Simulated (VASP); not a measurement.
Write the native input for VASP 6.6.1 that does the following.

```yaml
Task: single point
Functional: r2SCAN
Potentials_or_basis: VASP PAW PBE potentials, release 64 (Y_sv, N)
Cutoff: 520 eV
k_mesh: 8 × 8 × 8
Occupations: gaussian, width 0.01 eV
Spin: no spin polarisation
Dipole_correction: no
Further_INCAR_settings: ALGO = Normal; EDIFF = 1e-07; NBANDS = 15
```

Crystal: YN.

```
Y N
1.0
     0.00000    2.70404    2.63372
     2.70404    0.00000    2.63372
     2.70404    2.70404    0.00000
Y N
1 1
Direct
  0.00000 0.00000 0.00000
  0.25000 0.25000 0.25000
```

The cell was built by a generator and needn't be a form met in nature.

The cell isn't the ideal one: biaxial_xy strain +2.7%.

The input as run:

POSCAR

```
YN
1.0
    0.0000000000      2.7040422499      2.6337218759
    2.7040422499      0.0000000000      2.6337218759
    2.7040422499      2.7040422499      0.0000000000
Y N
1 1
Direct
    0.0000000000      0.0000000000      0.0000000000
    0.2500000000      0.2500000000      0.2500000000
```

INCAR.step1

```
  ALGO = Normal
  EDIFF = 1E-4
  ENCUT = 520
  GGA = PE
  ISMEAR = 0
  LASPH = True
  LCHARG = False
  LREAL = False
  LWAVE = True
  NBANDS = 15
  NELM = 100
  PREC = Accurate
  SIGMA = 0.01
```

INCAR.step2

```
  ALGO = Normal
  EDIFF = 1E-7
  ENCUT = 520
  ISIF = 2
  ISMEAR = 0
  ISTART = 1
  LASPH = True
  LCHARG = False
  LMIXTAU = True
  LREAL = False
  LWAVE = False
  METAGGA = R2SCAN
  NBANDS = 15
  NELM = 100
  PREC = Accurate
  SIGMA = 0.01
```

KPOINTS

```
k-points
0
Gamma
  8 8 8
```

Potentials or basis: VASP PAW PBE potentials, release 64 (Y_sv, N).

The run is started by

```console
$ cat potpaw_PBE.64/Y_sv/POTCAR potpaw_PBE.64/N/POTCAR > POTCAR
$ cp INCAR.step1 INCAR
$ mpirun -np 1 vasp_std > vasp.out
$ cp INCAR.step2 INCAR
$ mpirun -np 1 vasp_std > vasp.out
```

It gave:

| Quantity | Value |
| --- | --- |
| Pressure | -5.7 GPa |
| Band gap on the k mesh | 2.34 eV, indirect (least direct gap 2.49 eV) |

Caveat: the PAW data sets were made with another functional, which shifts forces and pressure a little.

It took 120 s on 1 thread of Intel(R) Xeon(R) Platinum 8559C (Emerald Rapids), with other jobs on the host, peak memory 0.2 GiB.
